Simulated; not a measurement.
**ZnCd3S4: balancing the decomposition**

All numbers below come from DFT PBE, scalar-relativistic, plane waves, PAW. Settings: cutoff 420 eV, Γ-centred meshes spaced at most about 0.3 Å⁻¹ (2π included), Gaussian smearing. No spin polarisation.

Energies over the elements count from the elements' standard structures at the same level, with no fitted energy shifts.

All energies are static (0 K, no zero-point motion). The reference form of S is held partly by dispersion forces, which this level lacks.

A trial structure of ZnCd3S4 (reached from: Zn and Cd ordered on zinc blende sites; relaxed: space group Amm2 (No. 38), a = 4.096 Å, b = 8.218 Å, c = 11.631 Å) has a formation energy of -0.681 eV/atom. At its composition the lowest mixture among the elements and 10 reference phases computed alike (others may be missing) consists of these:

```
       phase  source  ΔE_f (eV/atom)
CdS (P6_3mc)     COD          -0.660
 ZnS (F-43m)     COD          -0.822
```

Question: Write the balanced decomposition and find its energy per atom, per formula unit and per mole of formula units.

Answer: Balancing Zn, Cd and S gives ZnCd3S4 → 3 CdS + ZnS. The left side holds 8 atoms, and the products take 6/8 (CdS) and 2/8 (ZnS) of them. The mixture therefore lies at 6/8 × (-0.660) + 2/8 × (-0.822) = -0.701 eV/atom. The reaction energy is -0.701 − (-0.681) = -0.020 eV/atom. Times 8 atoms that is -0.160 eV per ZnCd3S4, and times 96.485 it is -15 kJ per mole of ZnCd3S4. Decomposition is downhill, so the trial structure is unstable against this mixture. A margin this small is within the errors of the functional.
